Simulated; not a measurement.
# armchair GaN nanoribbon (N = 7, H edges): bands under strain, part 2 of 3

Wanted: the relaxed geometry and the bands of the armchair GaN nanoribbon (N = 7, H edges).

DFT PBE, plane waves, PAW; relaxation of a wire's period (the session's first sound run).

So far. Step 2 (Relaxation of atoms and period): The cell's length comes to 5.571 Å with spin left out.

### Step 3. Bands of the perfect wire

This step: DFT PBE, plane waves, PAW; bands of a perfect wire.

At the relaxed period the bands are computed along the axis; those that cross an energy going forward count the channels that a perfect wire would open there.

input.yaml reads:

```yaml
crystal:
  lattice:
    - [19.263, 0.0, 0.0]
    - [0.0, 7.0, 0.0]
    - [0.0, 0.0, 5.5710239946]
  atoms:
    - { symbol: Ga, position: [0.24869831, 0.5, 0.996881078] }
    - { symbol: Ga, position: [0.416563401, 0.5, 0.004141397] }
    - { symbol: Ga, position: [0.583436599, 0.5, 0.004141397] }
    - { symbol: Ga, position: [0.75130169, 0.5, 0.996881078] }
    - { symbol: "N", position: [0.253564704, 0.5, 0.325418061] }
    - { symbol: "N", position: [0.416832292, 0.5, 0.337006937] }
    - { symbol: "N", position: [0.583167708, 0.5, 0.337006937] }
    - { symbol: "N", position: [0.746435296, 0.5, 0.325418061] }
    - { symbol: H, position: [0.207972629, 0.5, 0.418044132] }
    - { symbol: H, position: [0.792027371, 0.5, 0.418044132] }
    - { symbol: Ga, position: [0.333885644, 0.5, 0.504902146] }
    - { symbol: Ga, position: [0.5, 0.5, 0.504004507] }
    - { symbol: Ga, position: [0.666114356, 0.5, 0.504902146] }
    - { symbol: "N", position: [0.332989972, 0.5, 0.837429905] }
    - { symbol: "N", position: [0.5, 0.5, 0.837248339] }
    - { symbol: "N", position: [0.667010028, 0.5, 0.837429905] }
    - { symbol: H, position: [0.17832254, 0.5, 0.859603974] }
    - { symbol: H, position: [0.82167746, 0.5, 0.859603974] }
kpoints:
  mp_grid: { grid: [1, 1, 15] }
  band_path: { path: ["Γ", Z], npoints: 90 }
scf:
  occupations: { method: fermi_dirac, width: 0.05 }
hamiltonian:
  xc: pbe
output:
  dos: { e_range: [-5, 4] }
  write_potential: true
  write_density: true
  volumetric_format: npy
```

Launch:

```bash
> dft run input.yaml --threads 4 --pin off --max-ram 16384MiB --backend cpu --events-out ev --progress --plain --runs-dir out
```

Numbers of over 12 decimals in the logs are rounded to 6 here.

The program printed:

```text
[...]
Crystal: 18 atoms, lattice volume = 751.202 Å³
Basis set: ecut = 420 eV, 14681 PW (Γ)
Bands: 83, of which v1, the nominal top of the filled ones, is band 65 counted from 1 (64 counted from 0)
Symmetry: 4 space group operations
[...]
k-points: 8 of 15 (time reversal used)
[...]
SCF iter   1: F=—  HF=-29233.711366 eV  |F-HF|=—  |Δ(HF+E_count)|=         —  Δρ=2.10e-3  dr2=2.66e-2  ethr=1.77e-3  ⟨swp⟩=6.2  Hψ=2913  notcnv=0  defer=8
[...]
SCF iter   8: F=-29233.728464 eV  HF=-29233.728464 eV  |F-HF|=3.66e-8  |Δ(HF+E_count)|=   2.13e-7  Δρ=1.83e-6  dr2=2.05e-8  ethr=7.69e-11  ⟨swp⟩=12.6  Hψ=2816  notcnv=0
SCF 1 converged in 8 iterations: F = -29233.728464 eV  dr2 = 2.05e-8
[...]
NSCF: frozen V_eff on 91 k-points
WARN: The output density's exchange-correlation potential varies sharply where the density is thin. Do not read a vacuum level from v_tot or v_xc, or from such a field of the output density. On a cell that repeats whose density bears no net charge and no dipole along the vacuum's axis use v_es (v_loc + v_h of the components); under efield.dipole_correction with no amplitude use v_es + v_field, which holds any externa [...]
SCF converged after 8 iterations
Free energy (F): -29233.728464 eV
[...]
Internal energy: -29233.728464 eV  (E = F + TS)
E sigma→0 (E₀):  -29233.728464 eV
Fermi energy:    -0.805157 eV
[...]
--- Band table (eV; the first three rows and the last of 8) ---
  k-point 0: bands = [... 61 lower, -2.5357, -2.3477, -2.1771, -2.1402, 0.4823, 1.5279, 2.3787, 2.4084, ... 14 higher]
  k-point 1: bands = [... 61 lower, -2.5330, -2.3825, -2.2036, -2.1528, 0.5287, 1.5372, 2.3779, 2.4065, ... 14 higher]
  k-point 2: bands = [... 61 lower, -2.5260, -2.4827, -2.2805, -2.1898, 0.6594, 1.5692, 2.3740, 2.3986, ... 14 higher]
  k-point 7: bands = [... 61 lower, -3.1140, -2.7924, -2.6460, -2.4633, 1.9116, 2.1764, 2.2612, 2.2713, ... 14 higher]
```

Elapsed: 96 s, on 4 threads of Arm Neoverse V2, shared host; peak memory 3.4 GiB; 6.3 min of CPU time.

Reading the cycles: dr2 is the Hartree energy of the density residual (eV), the measure of convergence; HF is the Harris–Foulkes estimate of the energy, which meets the free energy F at convergence.

This step gave:

| Property | Result |
| --- | --- |
| band gap | 2.623 eV |

Electronic bands along the path, in eV, zero at the Fermi level; v1 is the highest filled band, c1 the lowest empty one:

```csv
point,v4,v3,v2,v1,c1,c2,c3,c4
Γ,-1.73,-1.54,-1.37,-1.34,1.29,2.33,3.18,3.21
halfway,-1.97,-1.74,-1.67,-1.50,1.83,2.52,3.16,3.17
Z,-2.38,-1.96,-1.87,-1.66,2.83,2.88,3.06,3.11
```

The gap is 2.62 eV, with spin left out.

On this path the gap is direct, 2.62 eV, with the valence top at Γ and the conduction bottom at Γ.

### Step 4. Strain along the wire, period over the relaxed period 0.96, k-mesh 1×1×12

This step: DFT PBE, plane waves, PAW; relaxation at a fixed period.

The period is set to 0.96 times the relaxed one and the atoms relax within it: strain changes bond lengths and angles, which shifts the bands against each other. Against the first PBE run of this kind, the mesh along the wire has 12 points against 15.

The cell differs from the one that the last finished run ended in (c 5.571 → 5.348 Å).

Edit input.yaml of step 3 so:

```diff
@@ -4,3 +4,3 @@
     - [0.0, 7.0, 0.0]
-    - [0.0, 0.0, 5.5710239946]
+    - [0.0, 0.0, 5.3481830348]
   atoms:
@@ -25,3 +25,3 @@
 kpoints:
-  mp_grid: { grid: [1, 1, 15] }
+  mp_grid: { grid: [1, 1, 12] }
   band_path: { path: ["Γ", Z], npoints: 90 }
@@ -31,6 +31,6 @@
   xc: pbe
+relax:
+  max_steps: 40
+  f_tol: 0.02
 output:
-  dos: { e_range: [-5, 4] }
-  write_potential: true
-  write_density: true
-  volumetric_format: npy
+  stress: true
```

The program printed:

```text
Warning: output.stress: scf.convergence.dr2_threshold = 1e-7 eV (the SCF's general default) is looser than the 1.8e-9 eV advised for a printed stress (1e-10 eV for each atom of the cell: 18). What an SCF threshold leaves in a stress goes as its square root, and in the free energy as the threshold itself, and one threshold admits the most on a small cell: [figures from the program's tests cut] Every solve of this run  [...]
[...]
Crystal: 18 atoms, lattice volume = 721.154 Å³
Basis set: ecut = 420 eV, 14123 PW (Γ), exchange–correlation on 270×96×72 points (8 copies of the dense FFT grid, shifted against one another)
Bands: 83, of which v1, the nominal top of the filled ones, is band 65 counted from 1 (64 counted from 0)
Symmetry: 4 space group operations
[...]
k-points: 7 of 12 (time reversal used)
[...]
SCF iter   1: F=—  HF=-29233.144772 eV  |F-HF|=—  |Δ(HF+E_count)|=         —  Δρ=2.11e-3  dr2=2.48e-2  ethr=1.77e-3  ⟨swp⟩=6.3  Hψ=2564  notcnv=0  defer=10
[...]
SCF iter   6: F=-29233.165812 eV  HF=-29233.165809 eV  |F-HF|=3.17e-6  |Δ(HF+E_count)|=   2.28e-6  Δρ=1.93e-5  dr2=2.27e-6  ethr=7.69e-9  ⟨swp⟩=5.0  Hψ=2054  notcnv=0
SCF 1 converged in 6 iterations: F = -29233.165812 eV  dr2 = 2.27e-6
[...]
relax step   1: F+E_penalty+E_count = -29233.16581248 eV  Δ(F+E_penalty+E_count) = +0.000e0 eV  max|allowed force component| = 1.299e0 eV/Å  Δτ_max = 0.0000 Å  (6 SCF iters, dr2 threshold 1.00e-5 eV, accepted)
[...]
SCF iter   5: F=-29233.365142 eV  HF=-29233.365182 eV  |F-HF|=3.95e-5  |Δ(HF+E_count)|=   3.13e-5  Δρ=9.09e-5  dr2=6.06e-5  ethr=7.69e-8  ⟨swp⟩=3.0  Hψ=2290  notcnv=0
SCF 2 converged in 5 iterations: F = -29233.365142 eV  dr2 = 6.06e-5
[...]
relax step   2: F+E_penalty+E_count = -29233.36514215 eV  Δ(F+E_penalty+E_count) = -1.993e-1 eV  max|allowed force component| = 6.421e-1 eV/Å  Δτ_max = 0.0753 Å  (5 SCF iters, dr2 threshold 1.00e-4 eV, accepted)
SCF iter   1: F=—  HF=-29233.473450 eV  |F-HF|=—  |Δ(HF+E_count)|=         —  Δρ=4.55e-3  dr2=9.42e-2  ethr=7.83e-4  ⟨swp⟩=4.0  Hψ=1399  notcnv=0  defer=78
[...]
SCF iter   6: F=-29233.448429 eV  HF=-29233.448431 eV  |F-HF|=2.57e-6  |Δ(HF+E_count)|=   7.78e-6  Δρ=2.76e-5  dr2=5.40e-6  ethr=1.98e-8  ⟨swp⟩=5.0  Hψ=2054  notcnv=0
SCF 3 converged in 6 iterations: F = -29233.448429 eV  dr2 = 5.40e-6
relax step   3: F+E_penalty+E_count = -29233.44842887 eV  Δ(F+E_penalty+E_count) = -8.329e-2 eV  max|allowed force component| = 1.424e-1 eV/Å  Δτ_max = 0.0578 Å  (6 SCF iters, dr2 threshold 2.58e-5 eV, accepted)
[...]
relax step   4: F+E_penalty+E_count = -29233.44900070 eV  Δ(F+E_penalty+E_count) = -5.718e-4 eV  max|allowed force component| = 7.248e-2 eV/Å  Δτ_max = 0.0199 Å  (6 SCF iters, dr2 threshold 1.27e-6 eV, accepted)
[...]
relax step   5: F+E_penalty+E_count = -29233.44974316 eV  Δ(F+E_penalty+E_count) = -7.425e-4 eV  max|allowed force component| = 5.167e-2 eV/Å  Δτ_max = 0.0165 Å  (7 SCF iters, accepted)
[...]
relax step   6: F+E_penalty+E_count = -29233.45043994 eV  Δ(F+E_penalty+E_count) = -6.968e-4 eV  max|allowed force component| = 6.164e-3 eV/Å  Δτ_max = 0.0058 Å  (5 SCF iters, dr2 threshold 6.92e-7 eV, accepted)
[...]
SCF iter   2: F=-29233.450440 eV  HF=-29233.450440 eV  |F-HF|=4.22e-10  |Δ(HF+E_count)|=   1.18e-5  Δρ=4.08e-6  dr2=8.63e-8  ethr=7.69e-11  ⟨swp⟩=3.0  Hψ=2155  notcnv=0
SCF 7 converged in 2 iterations: F = -29233.450440 eV  dr2 = 8.63e-8
relax step   7: F+E_penalty+E_count = -29233.45044005 eV  Δ(F+E_penalty+E_count) = -1.079e-7 eV  max|allowed force component| = 6.060e-3 eV/Å  Δτ_max = 0.0000 Å  (2 SCF iters, accepted)
[...]
the band table was solved once a step of the walk had ended and its energy, with any forces and stress, was formed, with the checks that follow a solve (3179 applications of the Hamiltonian). They found nothing against the state; the energy, forces and stress were not computed again (output.eigenvalues in the input reference)
[...]
SCF converged after 2 iterations
Free energy (F): -29233.450440 eV
[...]
Internal energy: -29233.450440 eV  (E = F + TS)
E sigma→0 (E₀):  -29233.450440 eV
Fermi energy:    -0.590271 eV
[...]
--- Forces (eV/Å), atoms counted from 1 ---
  atom   1  Ga    -0.00478294     0.00000000    -0.00552007
  atom   2  Ga     0.00043107     0.00000000     0.00311989
  atom   3  Ga    -0.00043107     0.00000000     0.00311989
  atom   4  Ga     0.00478294     0.00000000    -0.00552007
  atom   5  N      0.00064889     0.00000000     0.00502071
  atom   6  N      0.00419702     0.00000000    -0.00259513
  atom   7  N     -0.00419702     0.00000000    -0.00259513
  atom   8  N     -0.00064889     0.00000000     0.00502071
  atom   9  H     -0.00056003     0.00000000     0.00157470
  atom  10  H      0.00056003     0.00000000     0.00157470
  atom  11  Ga    -0.00118599     0.00000000     0.00483985
  atom  12  Ga     0.00000000     0.00000000    -0.00605367
  atom  13  Ga     0.00118599     0.00000000     0.00483985
  atom  14  N      0.00343239     0.00000000    -0.00603223
  atom  15  N      0.00000000     0.00000000     0.00033003
  atom  16  N     -0.00343239     0.00000000    -0.00603223
  atom  17  H      0.00171046     0.00000000     0.00251467
  atom  18  H     -0.00171046     0.00000000     0.00251467
  max |Σ_I F_I| component: 1.21e-4 eV/Å
--- Stress (GPa, compression-positive) ---
       -0.001271       0.000000       0.000000
        0.000000       0.224191       0.000000
        0.000000       0.000000       2.952215
  P = ⅓ Tr σ = 1.0584 GPa (10.584 kbar)
--- Band table (eV; the first three rows and the last of 7) ---
  k-point 0: bands = [... 61 lower, -2.2114, -2.1241, -2.0014, -1.9789, 0.7531, 1.7645, 2.4982, 2.5629, ... 14 higher]
  k-point 1: bands = [... 61 lower, -2.2898, -2.1811, -2.0222, -2.0207, 0.8183, 1.7797, 2.5152, 2.5507, ... 14 higher]
  k-point 2: bands = [... 61 lower, -2.4411, -2.3419, -2.1456, -2.0776, 0.9995, 1.8332, 2.5198, 2.5442, ... 14 higher]
  k-point 6: bands = [... 61 lower, -3.0507, -2.6483, -2.5583, -2.3625, 2.2073, 2.2720, 2.3288, 2.4571, ... 14 higher]
--- Relaxed structure (7 steps of the walk, 7 accepted, 0 SCFs on fresh bases) ---
  F+E_penalty+E_count = -29233.45044005 eV   max|allowed force component| = 6.060e-3 eV/Å
  atoms:
    - { symbol: Ga, position: [0.243137, 0.5, 0.991456] }
    - { symbol: Ga, position: [0.414851, 0.5, -0.000570405] }
    - { symbol: Ga, position: [0.585149, 0.5, -0.000570405] }
    - { symbol: Ga, position: [0.756863, 0.5, 0.991456] }
    - { symbol: N, position: [0.247996, 0.5, 0.330831] }
    - { symbol: N, position: [0.415289, 0.5, 0.341560] }
    - { symbol: N, position: [0.584711, 0.5, 0.341560] }
    - { symbol: N, position: [0.752004, 0.5, 0.330831] }
    - { symbol: H, position: [0.203984, 0.5, 0.435931] }
    - { symbol: H, position: [0.796016, 0.5, 0.435931] }
    - { symbol: Ga, position: [0.330784, 0.5, 0.500314] }
    - { symbol: Ga, position: [0.5, 0.5, 0.499850] }
    - { symbol: Ga, position: [0.669216, 0.5, 0.500314] }
    - { symbol: N, position: [0.329526, 0.5, 0.842862] }
    - { symbol: N, position: [0.5, 0.5, 0.842098] }
    - { symbol: N, position: [0.670474, 0.5, 0.842862] }
    - { symbol: H, position: [0.174238, 0.5, 0.840697] }
    - { symbol: H, position: [0.825762, 0.5, 0.840697] }
```

It took 2.1 min on 4 threads; peak memory 3.3 GiB; 8.2 min of CPU time.

The steps of the relaxation:

```csv
step,energy less that of the first step (eV),largest force component (eV/Å)
1,0.0000,1.2988
2,-0.1993,0.6421
3,-0.2826,0.1424
4,-0.2832,0.0725
5,-0.2839,0.0517
6,-0.2846,0.0062
7,-0.2846,0.0061
```

Forces are held to the 4 operations that the run works with; a distortion that breaks them can't arise in this run.

The atoms that moved most (Å):

```csv
atom,dx,dy,dz,length
H18,0.079,0.000,-0.101,0.128
H17,-0.079,0.000,-0.101,0.128
H9,-0.077,0.000,0.096,0.123
H10,0.077,0.000,0.096,0.123
N8,0.107,0.000,0.029,0.111
N5,-0.107,0.000,0.029,0.111
Ga4,0.107,0.000,-0.029,0.111
Ga1,-0.107,0.000,-0.029,0.111
```

Final coordinates:

```xyz
18
Lattice="19.2630 0.0000 0.0000 0.0000 7.0000 0.0000 0.0000 0.0000 5.3482" Properties=species:S:1:pos:R:3
Ga    4.6836    3.5000    5.3025
Ga    7.9913    3.5000   -0.0031
Ga   11.2717    3.5000   -0.0031
Ga   14.5794    3.5000    5.3025
N     4.7771    3.5000    1.7693
N     7.9997    3.5000    1.8267
N    11.2633    3.5000    1.8267
N    14.4859    3.5000    1.7693
H     3.9293    3.5000    2.3314
H    15.3337    3.5000    2.3314
Ga    6.3719    3.5000    2.6758
Ga    9.6315    3.5000    2.6733
Ga   12.8911    3.5000    2.6758
N     6.3477    3.5000    4.5078
N     9.6315    3.5000    4.5037
N    12.9153    3.5000    4.5078
H     3.3563    3.5000    4.4962
H    15.9067    3.5000    4.4962
```

This step gave:

```
band gap : 2.732 eV
```

The electronic bands at the labelled points (eV, zero at the Fermi level; v1 is the highest filled band, c1 the lowest empty one):

```csv
point,v4,v3,v2,v1,c1,c2,c3,c4
Γ,-1.62,-1.53,-1.41,-1.39,1.34,2.35,3.09,3.15
halfway,-1.99,-1.84,-1.74,-1.58,1.85,2.53,3.07,3.08
Z,-2.46,-2.06,-1.97,-1.77,2.80,2.86,2.92,3.05
```

The gap is 2.73 eV, against 2.62 eV under PBE at the relaxed period.

### Step 5. Strain along the wire, period over the relaxed period 0.98, k-mesh 1×1×11

The period is set to 0.98 times the relaxed one and the atoms relax within it: strain changes bond lengths and angles, which shifts the bands against each other. Against the first PBE run of this kind, the mesh along the wire has 11 points against 15.

The cell differs from the one that the last finished run ended in (c 5.348 → 5.460 Å).

Edit input.yaml of step 4 so:

```diff
@@ -4,3 +4,3 @@
     - [0.0, 7.0, 0.0]
-    - [0.0, 0.0, 5.3481830348]
+    - [0.0, 0.0, 5.4596035147]
   atoms:
@@ -25,3 +25,3 @@
 kpoints:
-  mp_grid: { grid: [1, 1, 12] }
+  mp_grid: { grid: [1, 1, 11] }
   band_path: { path: ["Γ", Z], npoints: 90 }
```

The program printed:

```text
[...]
Crystal: 18 atoms, lattice volume = 736.178 Å³
Basis set: ecut = 420 eV, 14349 PW (Γ), exchange–correlation on 270×96×80 points (8 copies of the dense FFT grid, shifted against one another)
Bands: 83, of which v1, the nominal top of the filled ones, is band 65 counted from 1 (64 counted from 0)
Symmetry: 4 space group operations
[...]
- { symbol: H, position: [0.793986, 0.5, 0.426779] }
    - { symbol: Ga, position: [0.332394, 0.5, 0.502841] }
    - { symbol: Ga, position: [0.5, 0.5, 0.502157] }
    - { symbol: Ga, position: [0.667606, 0.5, 0.502841] }
    - { symbol: N, position: [0.331331, 0.5, 0.840082] }
    - { symbol: N, position: [0.5, 0.5, 0.839579] }
    - { symbol: N, position: [0.668669, 0.5, 0.840082] }
    - { symbol: H, position: [0.176420, 0.5, 0.849856] }
    - { symbol: H, position: [0.823580, 0.5, 0.849856] }
[key lines of the parts left out:]
SCF converged after 5 iterations
Free energy (F): -29233.658582 eV
Fermi energy:    -0.695460 eV
P = ⅓ Tr σ = 0.5674 GPa (5.674 kbar)
```

Wall time 2 min (4 threads); peak memory 3.4 GiB.

Step by step:

```csv
step,energy less that of the first step (eV),largest force component (eV/Å)
1,0.0000,0.5709
2,-0.0450,0.2857
3,-0.0628,0.0616
4,-0.0629,0.0369
5,-0.0631,0.0250
6,-0.0632,0.0031
```

Forces are held to the 4 operations that the run works with; a distortion that breaks them can't arise in this run.

The atoms that moved most (Å):

```csv
atom,dx,dy,dz,length
H17,-0.037,0.000,-0.053,0.065
H18,0.037,0.000,-0.053,0.065
H9,-0.038,0.000,0.048,0.061
H10,0.038,0.000,0.048,0.061
N8,0.052,0.000,0.015,0.054
N5,-0.052,0.000,0.015,0.054
Ga4,0.052,0.000,-0.014,0.054
Ga1,-0.052,0.000,-0.014,0.054
```

The relaxed structure:

```xyz
18
Lattice="19.2630 0.0000 0.0000 0.0000 7.0000 0.0000 0.0000 0.0000 5.4596" Properties=species:S:1:pos:R:3
Ga    4.7382    3.5000    5.4284
Ga    8.0085    3.5000    0.0111
Ga   11.2545    3.5000    0.0111
Ga   14.5248    3.5000    5.4284
N     4.8320    3.5000    1.7913
N     8.0152    3.5000    1.8519
N    11.2478    3.5000    1.8519
N    14.4310    3.5000    1.7913
H     3.9684    3.5000    2.3300
H    15.2946    3.5000    2.3300
Ga    6.4029    3.5000    2.7453
Ga    9.6315    3.5000    2.7416
Ga   12.8601    3.5000    2.7453
N     6.3824    3.5000    4.5865
N     9.6315    3.5000    4.5838
N    12.8806    3.5000    4.5865
H     3.3984    3.5000    4.6399
H    15.8646    3.5000    4.6399
```

Electronic bands along the path, in eV, zero at the Fermi level; v1 is the highest filled band, c1 the lowest empty one:

```csv
point,v4,v3,v2,v1,c1,c2,c3,c4
Γ,-1.74,-1.54,-1.39,-1.38,1.32,2.35,3.16,3.17
halfway,-1.99,-1.78,-1.72,-1.55,1.85,2.53,3.11,3.12
Z,-2.43,-2.01,-1.93,-1.72,2.82,2.87,2.99,3.11
```

The gap is 2.70 eV, against 2.62 eV under PBE at the relaxed period.

### Step 6. Strain along the wire, period over the relaxed period 1.02, k-mesh 1×1×11

The period is set to 1.02 times the relaxed one and the atoms relax within it: strain changes bond lengths and angles, which shifts the bands against each other. Against the first PBE run of this kind, the mesh along the wire has 11 points against 15.

The cell differs from the one that the last finished run ended in (c 5.460 → 5.682 Å).

Edit input.yaml of step 5 so:

```diff
@@ -4,3 +4,3 @@
     - [0.0, 7.0, 0.0]
-    - [0.0, 0.0, 5.4596035147]
+    - [0.0, 0.0, 5.6824444745]
   atoms:
```

The program printed:

```text
[...]
Crystal: 18 atoms, lattice volume = 766.226 Å³
Basis set: ecut = 420 eV, 15017 PW (Γ), exchange–correlation on 270×96×80 points (8 copies of the dense FFT grid, shifted against one another)
Bands: 83, of which v1, the nominal top of the filled ones, is band 65 counted from 1 (64 counted from 0)
Symmetry: 4 space group operations
[...]
- { symbol: H, position: [0.790112, 0.5, 0.409367] }
    - { symbol: Ga, position: [0.335268, 0.5, 0.506611] }
    - { symbol: Ga, position: [0.5, 0.5, 0.505363] }
    - { symbol: Ga, position: [0.664732, 0.5, 0.506611] }
    - { symbol: N, position: [0.334497, 0.5, 0.834983] }
    - { symbol: N, position: [0.5, 0.5, 0.835132] }
    - { symbol: N, position: [0.665503, 0.5, 0.834983] }
    - { symbol: H, position: [0.180009, 0.5, 0.869883] }
    - { symbol: H, position: [0.819991, 0.5, 0.869883] }
[key lines of the parts left out:]
SCF converged after 6 iterations
Free energy (F): -29233.658953 eV
Fermi energy:    -0.918781 eV
P = ⅓ Tr σ = -0.4153 GPa (-4.153 kbar)
```

Run time: 1.8 min. Hardware: 4 threads; peak memory 3.5 GiB.

Step by step:

```csv
step,energy less that of the first step (eV),largest force component (eV/Å)
1,0.0000,0.4284
2,-0.0375,0.2183
3,-0.0501,0.0365
4,-0.0503,0.0103
```

The run keeps the 4 symmetry operations that it works with, so distortions that break them were not tested.

The atoms that moved most (Å):

```csv
atom,dx,dy,dz,length
H17,0.032,0.000,0.058,0.067
H18,-0.032,0.000,0.058,0.067
H10,-0.037,0.000,-0.049,0.062
H9,0.037,0.000,-0.049,0.062
N5,0.051,0.000,-0.015,0.053
N8,-0.051,0.000,-0.015,0.053
Ga1,0.050,0.000,0.014,0.051
Ga4,-0.050,0.000,0.014,0.051
```

The relaxed structure:

```xyz
18
Lattice="19.2630 0.0000 0.0000 0.0000 7.0000 0.0000 0.0000 0.0000 5.6824" Properties=species:S:1:pos:R:3
Ga    4.8403    3.5000    5.6785
Ga    8.0388    3.5000    0.0330
Ga   11.2242    3.5000    0.0330
Ga   14.4227    3.5000    5.6785
N     4.9354    3.5000    1.8345
N     8.0426    3.5000    1.9037
N    11.2204    3.5000    1.9037
N    14.3276    3.5000    1.8345
H     4.0431    3.5000    2.3262
H    15.2199    3.5000    2.3262
Ga    6.4583    3.5000    2.8788
Ga    9.6315    3.5000    2.8717
Ga   12.8047    3.5000    2.8788
N     6.4434    3.5000    4.7447
N     9.6315    3.5000    4.7456
N    12.8196    3.5000    4.7447
H     3.4675    3.5000    4.9431
H    15.7955    3.5000    4.9431
```

The gap is 2.52 eV, against 2.62 eV under PBE at the relaxed period.

(Part 2 of 3 ends here.)

[Logs are printed without paths, hosts, clocks, repeated set-up lines and the standing remarks that a program may print on its own settings, such as how far it seeks lower states.]

[Hosts, paths, dates, database ids (printed as entryN), source tags and the programs' standing remarks are cut or masked in the printed files.]
